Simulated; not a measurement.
Level of theory: DFT PBE, scalar-relativistic, plane waves, PAW. All cells share a 420 eV cutoff and Γ-centred k meshes spaced at most about 0.3 Å⁻¹ (about 0.25 or finer for metals, 2π included). No spin polarisation.

Each guess is relaxed in cell and atoms at zero pressure, on a coarse mesh first where it starts far from rest and then on a converged one. The steps can't lower the symmetry of the start, but it can rise. Energies are static (0 K, no zero-point motion).

Two unrelaxed guesses for La3Y2F:

Guess 1.

Space group P6/mmm (No. 191). a = 6.613 Å, b = 6.613 Å, c = 3.881 Å, α = 90.00°, β = 90.00°, γ = 120.00°
| atom | site | symmetry | x | y | z |
| --- | --- | --- | --- | --- | --- |
| La | 3f | mmm | 0.0000 | 0.5000 | 0.0000 |
| Y | 2d | -6m2 | 0.6667 | 0.3333 | 0.5000 |
| F | 1b | 6/mmm | 0.0000 | 0.0000 | 0.5000 |

Guess 2.

Space group P4/mmm (No. 123). a = 3.593 Å, b = 3.593 Å, c = 11.014 Å, α = 90.00°, β = 90.00°, γ = 90.00°
```
atom  site  symmetry       x       y       z
  La    2h       4mm  0.5000  0.5000  0.1817
  La    1d     4/mmm  0.5000  0.5000  0.5000
   Y    2g       4mm  0.0000  0.0000  0.3393
   F    1a     4/mmm  0.0000  0.0000  0.0000
```

**Question.** Do they relax into the same structure? If not, which is lower?

**Answer.** No. Guess 2 ends lower, by 0.94 eV/atom. Guess 1: P6/mmm at 24.5 Å³/atom → P6/mmm at 37.5 Å³/atom; Guess 2: P4/mmm at 23.7 Å³/atom → P4/mmm at 30.1 Å³/atom. Counting La or Y atoms around F (for each partner element, those within 1.25 times its shortest distance or 1.15 times the sum of covalent radii, where it is the nearest in units of that sum or under 1.3; the shortest distance is added where it is long for a bond), the end of guess 1 has F 6 from 3.8 Å and the end of guess 2 has F 8. End of guess 1. Conventional cell: a = 6.556 Å, c = 6.041 Å. La is surrounded by 4 La at 3.28 Å and 4 Y at 3.56 Å; Y is surrounded by 6 La at 3.56 Å, 3 Y at 3.79 Å and 3 F at 3.79 Å; F has 6 Y at 3.79 Å (long contacts). End of guess 2. Conventional cell: a = 3.518 Å, c = 14.599 Å. Around La on a site of symmetry 4/mmm lie 4 La at 3.52 Å and 8 Y at 3.71 Å; Y has 4 Y at 3.52 Å and 8 La at 3.70–3.71 Å; around F lie 8 La at 3.08 Å and 4 F at 3.52 Å; 1 more site not described.

Ends held by symmetry can be saddle points.
